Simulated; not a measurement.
# Band table of SbRh (rocksalt type)

```xyz
2
Lattice="0.0000 2.0777 2.0777 2.0777 0.0000 2.0777 2.0777 2.0777 0.0000" Properties=species:S:1:pos:R:3 pbc="T T T"
Rh    0.0000    0.0000    0.0000
Sb    2.0777    2.0777    2.0777
```

The cell comes from a relaxation on PAW files under the same functional, begun from a prototype that needn't be the stable phase.

Level of theory: DFT with PBE, scalar-relativistic, in the program; a Γ-centred 14×14×14 k mesh, Fermi–Dirac smearing of 0.05 eV, no spin polarisation. LAPW: all electrons, basis error target 1 meV/atom.

This run: volume at 0.45 of the series' base cell.

Spin–orbit coupling is left out, which matters for the heavy atoms. The structure type is held throughout; the real material can change phase at far lower pressure.

Path points, in fractions of the reciprocal vectors: Γ (0.000, 0.000, 0.000), X (0.500, 0.000, 0.500), U (0.625, 0.250, 0.625), K (0.375, 0.375, 0.750), L (0.500, 0.500, 0.500), W (0.500, 0.250, 0.750). The distance column jumps between branches of the path. Levels in eV from the Fermi level; bands 28 to 38, counted from the lowest band of the run. The gap is zero, the pressure 686.2 GPa.

```
# k(1/Å) point b28 b29 b30 b31 b32 b33 b34 b35 b36 b37 b38
0.000 Γ -21.65 -9.10 -9.10 -9.10 -7.06 -7.06 1.45 3.48 3.48 3.48 15.24
0.189 - -21.46 -9.24 -9.13 -9.13 -7.65 -7.03 1.80 3.54 3.54 3.86 14.27
0.378 - -20.90 -9.60 -9.20 -9.20 -9.04 -6.93 2.76 3.57 3.57 4.61 12.41
0.567 - -20.03 -10.58 -10.07 -9.17 -9.17 -6.78 3.21 3.21 4.18 5.01 10.71
0.756 - -18.99 -11.80 -10.53 -8.95 -8.95 -6.59 2.22 2.22 4.54 5.84 9.80
0.945 - -18.11 -12.33 -10.93 -8.44 -8.44 -6.37 0.74 0.74 3.34 7.53 9.71
1.134 - -17.68 -12.03 -11.23 -7.64 -7.64 -6.17 -0.95 -0.95 2.01 9.00 10.05
1.323 - -17.60 -11.41 -11.36 -6.62 -6.62 -6.03 -2.56 -2.56 0.98 9.98 10.55
1.512 X -17.61 -11.47 -11.03 -5.98 -5.95 -5.95 -3.44 -3.44 0.59 10.32 10.42
1.579 - -17.59 -11.48 -11.05 -6.14 -5.97 -5.91 -3.49 -3.26 0.60 10.31 10.44
1.646 - -17.53 -11.52 -11.11 -6.53 -6.01 -5.78 -3.66 -2.83 0.62 10.24 10.50
1.712 - -17.44 -11.58 -11.19 -7.01 -6.08 -5.58 -3.91 -2.27 0.63 10.08 10.61
1.779 - -17.32 -11.66 -11.30 -7.53 -6.17 -5.31 -4.21 -1.65 0.62 9.84 10.76
1.846 - -17.16 -11.79 -11.41 -8.05 -6.28 -4.98 -4.53 -1.00 0.59 9.55 10.95
1.913 - -16.97 -11.95 -11.53 -8.56 -6.41 -4.85 -4.60 -0.33 0.54 9.23 11.16
1.980 - -16.75 -12.16 -11.65 -9.03 -6.56 -5.13 -4.19 0.34 0.46 8.89 11.40
2.047 U -16.51 -12.43 -11.75 -9.48 -6.72 -5.38 -3.74 0.36 1.02 8.55 11.67
2.973 K -16.51 -12.43 -11.75 -9.48 -6.72 -5.38 -3.74 0.36 1.02 8.55 11.67
3.173 - -15.76 -13.41 -11.95 -10.55 -7.22 -5.83 -2.25 0.07 3.03 7.60 12.17
3.373 - -15.80 -13.75 -11.95 -11.14 -7.72 -6.05 -0.64 0.08 4.98 6.94 10.15
3.574 - -17.10 -12.80 -11.70 -11.20 -8.16 -6.38 0.63 0.94 6.77 6.79 8.07
3.774 - -18.54 -11.56 -11.24 -10.73 -8.52 -6.84 1.49 2.33 6.11 7.44 8.10
3.975 - -19.82 -10.60 -10.37 -9.82 -8.78 -7.23 2.25 3.26 4.36 7.81 9.06
4.175 - -20.81 -9.91 -9.51 -8.96 -8.65 -7.37 2.84 2.86 3.62 5.96 11.37
4.376 - -21.44 -9.33 -9.16 -9.06 -7.55 -7.19 1.84 3.29 3.55 4.20 13.81
4.576 Γ -21.65 -9.10 -9.10 -9.10 -7.06 -7.06 1.45 3.48 3.48 3.48 15.24
4.740 - -21.51 -9.27 -9.10 -9.10 -7.27 -7.27 1.71 3.20 3.83 3.83 14.18
4.904 - -21.09 -9.75 -9.17 -9.17 -7.74 -7.74 2.36 2.52 4.76 4.76 12.46
5.067 - -20.41 -10.43 -9.55 -9.55 -8.02 -8.02 1.39 3.37 6.05 6.05 10.92
5.231 - -19.52 -11.20 -10.24 -10.24 -7.96 -7.96 0.15 4.18 7.46 7.46 10.08
5.395 - -18.48 -11.99 -10.96 -10.96 -7.76 -7.76 -1.16 4.46 8.67 8.67 9.96
5.558 - -17.38 -12.76 -11.55 -11.55 -7.54 -7.54 -2.37 4.30 8.55 8.55 10.15
5.722 - -16.39 -13.46 -11.93 -11.93 -7.37 -7.37 -3.25 4.08 7.95 7.95 10.77
5.886 L -15.89 -13.84 -12.06 -12.06 -7.31 -7.31 -3.57 4.00 7.73 7.73 11.00
6.019 - -15.78 -14.03 -11.99 -11.95 -7.30 -7.22 -3.59 4.09 7.13 7.30 11.31
6.153 - -15.47 -14.45 -11.79 -11.75 -7.27 -6.94 -3.64 4.25 5.85 6.61 11.65
6.287 - -14.98 -14.92 -11.64 -11.48 -7.23 -6.48 -3.70 3.97 4.38 6.55 11.72
6.420 - -15.36 -14.35 -11.65 -11.11 -7.17 -5.87 -3.75 2.84 3.21 7.26 11.64
6.554 - -15.72 -13.64 -11.73 -10.79 -7.04 -5.20 -3.78 1.32 2.39 8.32 11.49
6.688 - -15.98 -12.91 -11.83 -10.66 -6.72 -4.57 -3.81 -0.07 1.69 9.51 11.32
6.821 - -16.15 -12.26 -11.90 -10.79 -6.25 -4.12 -3.88 -1.14 1.21 10.61 11.20
6.955 W -16.20 -11.93 -11.93 -10.95 -5.97 -3.95 -3.95 -1.56 1.04 11.15 11.15
7.049 - -16.28 -11.93 -11.88 -10.78 -5.97 -4.22 -3.72 -1.58 1.02 10.91 11.32
7.144 - -16.50 -11.90 -11.79 -10.30 -5.97 -4.52 -3.56 -1.66 0.97 10.68 11.35
7.238 - -16.77 -11.82 -11.65 -9.60 -5.97 -4.85 -3.46 -1.81 0.90 10.48 11.22
7.333 - -17.05 -11.73 -11.49 -8.76 -5.96 -5.18 -3.41 -2.04 0.81 10.36 11.01
7.427 - -17.28 -11.64 -11.33 -7.87 -5.96 -5.48 -3.40 -2.37 0.72 10.31 10.78
7.522 - -17.46 -11.55 -11.18 -7.00 -5.96 -5.73 -3.41 -2.79 0.65 10.30 10.59
7.616 - -17.57 -11.49 -11.07 -6.29 -5.95 -5.89 -3.43 -3.22 0.61 10.31 10.46
7.711 X -17.61 -11.47 -11.03 -5.98 -5.95 -5.95 -3.44 -3.44 0.59 10.32 10.42
```

Cost: the run behind this (2 atoms in its input) needed 65 s (wall time) on one thread of Arm Neoverse V1, with a peak memory of 0.65 GiB. Command: `dft run input.yaml --threads 1 --pin off --max-ram 2048MiB --backend cpu --events-out ev --progress --plain --runs-dir out`. The host was shared with other jobs. The program was a development build.
